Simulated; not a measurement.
The calculation used an electronic-structure code, DFT PBE, scalar-relativistic, plane waves, PAW. Settings: cutoff 420 eV, Γ-centred meshes spaced at most about 0.3 Å⁻¹, and about 0.25 Å⁻¹ or finer for metals (2π included), Gaussian smearing. No spin polarisation.

All energies are static (0 K, no zero-point motion).

Two forms of AlTlS₃ were relaxed alike.

A.

```cif
data_structure
_symmetry_space_group_name_H-M 'Cm'
_symmetry_Int_Tables_number 8
_cell_length_a 6.4875
_cell_length_b 3.7416
_cell_length_c 10.2503
_cell_angle_alpha 90.000
_cell_angle_beta 102.544
_cell_angle_gamma 90.000
_cell_volume 242.87
loop_
_atom_site_label
_atom_site_type_symbol
_atom_site_symmetry_multiplicity
_atom_site_Wyckoff_symbol
_atom_site_fract_x
_atom_site_fract_y
_atom_site_fract_z
_atom_site_occupancy
Al1 Al 2 a 0.33308 0.00000 0.81018 1
Tl1 Tl 2 a 0.80212 0.00000 0.20097 1
S1 S 2 a 0.21552 0.50000 0.95061 1
S2 S 2 a 0.96240 0.00000 0.70096 1
S3 S 2 a 0.68200 0.50000 0.33727 1
```

B.

```cif
data_structure
_symmetry_space_group_name_H-M 'Pm-3m'
_symmetry_Int_Tables_number 221
_cell_length_a 4.7657
_cell_length_b 4.7657
_cell_length_c 4.7657
_cell_angle_alpha 90.000
_cell_angle_beta 90.000
_cell_angle_gamma 90.000
_cell_volume 108.24
loop_
_atom_site_label
_atom_site_type_symbol
_atom_site_symmetry_multiplicity
_atom_site_Wyckoff_symbol
_atom_site_fract_x
_atom_site_fract_y
_atom_site_fract_z
_atom_site_occupancy
Al1 Al 1 b 0.50000 0.50000 0.50000 1
Tl1 Tl 1 a 0.00000 0.00000 0.00000 1
S1 S 3 c 0.00000 0.50000 0.50000 1
```

Question: Which form is favoured at zero pressure, and by what margin per atom?

Answer: A is lower, by 266 meV/atom. A has space group Cm (No. 8), 24.3 Å³/atom and a gap of 1.19 eV on its mesh; B has the cubic perovskite type, space group Pm-3m (No. 221), 21.6 Å³/atom and no gap. Counting S atoms around Al and Tl (those within 1.25 times the shortest such distance or 1.15 times the sum of covalent radii; the shortest distance is added where it is long for a bond), A has Al 6, Tl 4 and B has Al 6, Tl 12 from 3.4 Å. In A, around Al lie 3 S at 2.42 Å and 3 S at 2.57–2.58 Å; around Tl lie 4 S at 2.51–2.56 Å; around S on its first site lie 1 Tl at 2.51 Å and 3 Al at 2.57–2.58 Å; 2 more sites not described. In B, Al is surrounded by 6 S at 2.38 Å; Tl has 12 S at 3.37 Å; S is surrounded by 2 Al at 2.38 Å, 4 Tl at 3.37 Å and 8 S at 3.37 Å. Origin: A, invented, then shaken at random and relaxed again; B, invented.

No dispersion correction is applied, so the spacing and binding between layers, chains or molecules are poorly described (Cm), and this can change margins and order among such cells. Spin–orbit coupling, which can matter for Tl, is left out. Kohn–Sham gaps at this level usually fall short of measured ones. The missing spin–orbit coupling can work the other way here. The zero gap of Pm-3m may come from the functional, which often closes small gaps. Cells relaxed within their symmetry can be saddle points.
